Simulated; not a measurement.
Is this CaC2 structure stable?

The cell was relaxed from a distorted copy of a database structure.

The calculation used DFT PBE, scalar-relativistic, plane waves, PAW. Plane waves to 420 eV, a 10×10×10 mesh through Γ for the 3-atom cell and 0.02 eV Gaussian smearing; no spin polarisation.

Space group Immm (No. 71). a = 3.786 Å, b = 4.887 Å, c = 5.355 Å, α = 90.00°, β = 90.00°, γ = 90.00°
```csv
atom,site,symmetry,x,y,z
Ca,2a,mmm,0.0000,0.0000,0.0000
C,4h,m2m,0.0000,0.1286,0.5000
```

Formation energies are uncorrected and refer to the elements' standard structures at the same level.

**Question.** These tests were run: energy against the elements; random kick, then relaxation without symmetry; phonons at Γ. What do they show?

**Answer.**

```
                                         test                        result
                  energy against the elements                +0.010 eV/atom
random kick, then relaxation without symmetry                       returns
                                 phonons at Γ  lowest optical mode 206 cm⁻¹
```

It fails none of these tests outright. Competing phases weren't compared here. Phonons away from Γ weren't computed. Undecided: energy against the elements (too near zero for this accuracy).

The reference form of C is held partly by dispersion forces, which this level lacks. The kick test ran on a coarse mesh. The run for the phonons used a 10×10×10 k mesh.

Wall times, where recorded: PBE single point (3 atoms), 2.6 s; PBE cell relaxation (3 runs, 3 atoms), 5.9 to 37 s each; PBE phonon run, 5.4 min. They ran on one thread of Arm Neoverse V2. Launch command: `dft run input.yaml --threads 1 --pin off --max-ram 2560MiB --backend cpu --events-out ev --progress --plain --runs-dir out`. This isn't a like-for-like benchmark. The hosts were shared, so the times are rough. The program was a development build.
